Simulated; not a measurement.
## Energy ranking of Li₅Sn₂ structures

The calculation used an electronic-structure code, DFT PBE, scalar-relativistic, plane waves, PAW. Settings: cutoff 420 eV, Γ-centred meshes spaced at most about 0.3 Å⁻¹, and about 0.25 Å⁻¹ or finer for metals (2π included), Gaussian smearing. No spin polarisation.

Energies over the elements count from the elements' standard structures at the same level, with no fitted energy shifts. The references include grey tin.

All energies are static (0 K, no zero-point motion). Larger cells and other orderings weren't all tried, so the list isn't exhaustive.

Invented guesses and database cells were relaxed alike, and ends that match in structure were merged. ΔE counts from the first row. Coordination counts all near atoms (those within 1.25 times the shortest distance at each site; a plus sign parts nearer from farther groups; a slash parts the counts of unlike sites). The ends were matched against large subsets of the Crystallography Open Database and the Materials Project, so a missing match doesn't prove that a structure is unreported.

```
#                reached from  type and space group  atoms  Å³/atom       coordination  ΔE (meV/atom)  gap on mesh (eV)  in databases
1  a cell as deposited in COD        R-3m (No. 166)      7     18.2     Li 8+6, Sn 8+6              0              0.00           COD
2                 random cell        I4mm (No. 107)      7     20.9  Li 10/8+4, Sn 8+4            143              0.00      no match
3                 random cell      P6/mmm (No. 191)      7     19.3   Li 1+1/12, Sn 15            188              0.00      no match
```

The lowest: Space group R-3m (No. 166), trigonal, a = 4.717 Å, c = 19.779 Å. Li on a site of symmetry -3m is surrounded by 8 Li at 2.88 Å and 6 Sn at 3.28 Å; around Li on a site of symmetry 3m lie 5 Li at 2.78–2.88 Å, 3 Sn at 2.92 Å, 3 Sn at 3.31 Å and 3 Li at 3.34 Å; Li on a second site of symmetry 3m is surrounded by 4 Sn at 2.77–2.87 Å, 4 Li at 2.78–2.88 Å and 6 Li at 3.31–3.34 Å; Sn has 7 Li at 2.77–2.92 Å, 1 Sn at 2.92 Å and 6 Li at 3.28–3.31 Å. Its energy over the elements is −0.40 eV/atom. It is a structure that the Crystallography Open Database (COD) lists.

```cif
data_structure
_symmetry_space_group_name_H-M 'R-3m:H'
_symmetry_Int_Tables_number 166
_cell_length_a 4.7173
_cell_length_b 4.7173
_cell_length_c 19.7791
_cell_angle_alpha 90.000
_cell_angle_beta 90.000
_cell_angle_gamma 120.000
_cell_volume 381.18
loop_
_atom_site_label
_atom_site_type_symbol
_atom_site_symmetry_multiplicity
_atom_site_Wyckoff_symbol
_atom_site_fract_x
_atom_site_fract_y
_atom_site_fract_z
_atom_site_occupancy
Li1 Li 3 b 0.66667 0.33333 0.83333 1
Li2 Li 6 c 0.66667 0.33333 0.97891 1
Li3 Li 6 c 0.33333 0.66667 0.88077 1
Sn1 Sn 6 c 0.00000 0.00000 0.92618 1
```

The second: Space group I4mm (No. 107), tetragonal, a = 6.773 Å, c = 6.389 Å. Li on a site of symmetry m has 6 Li at 2.84–3.23 Å, 4 Sn at 2.89 Å and 2 Li at 3.70 Å; Li on a site of symmetry 4mm has 8 Li at 2.84–3.01 Å and 4 Sn at 3.42 Å; Sn is surrounded by 8 Li at 2.89 Å, 2 Sn at 3.19 Å and 2 Li at 3.42 Å. Counting all near atoms, the first has Li 8+6, Sn 8+6 and the second has Li 10/8+4, Sn 8+4. Cells relaxed within their symmetry can be saddle points. Some candidate types were left out of the draw beforehand, so a known form may be missing.
